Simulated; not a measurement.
Free-standing sheet of TeIrSe (a trial structure of the 1H type):

```xyz
3
Lattice="3.5358 0.0000 0.0000 -1.7679 3.0621 0.0000 0.0000 0.0000 32.0000" Properties=species:S:1:pos:R:3 pbc="T T F"
Ir    0.0000    0.0000   16.1878
Se    0.0000    2.0414   17.5238
Te    0.0000    2.0414   14.2884
```

All numbers below come from DFT PBE+D3(BJ), scalar-relativistic, plane waves, PAW. Settings: cutoff 420 eV, Γ-centred mesh 15×15×1 on the computed 3-atom cell, Gaussian smearing of 0.10 eV; no spin polarisation. No periodic images along c.

Without a field its gap is none (metal or semimetal).

Question: An external electric field is applied along +c with the atoms held. How do the gap, the energy and the largest force respond?

Answer:
| field (V/Å) | gap | ΔE (meV/cell) | largest force (eV/Å) |
| --- | --- | --- | --- |
| -0.20 | none (metal or semimetal) | -5.7 | 0.008 |
| +0.10 | none (metal or semimetal) | -2.4 | 0.005 |
| +0.20 | none (metal or semimetal) | -8.3 | 0.011 |
| +0.35 | none (metal or semimetal) | -23.8 | 0.021 |

Spin-orbit coupling is left out, which matters for the bands of heavy elements. Spin polarisation was left out, and a magnetic state may lie lower.

Wall time of the runs with 3 atoms in the input: PBE+D3(BJ) single point (4 runs), 12 to 14 s each; PBE+D3(BJ) cell relaxation, 68 s. They ran on 2 threads (processor not recorded). The times give a sense of scale, and aren't a controlled comparison. The program was a development build.
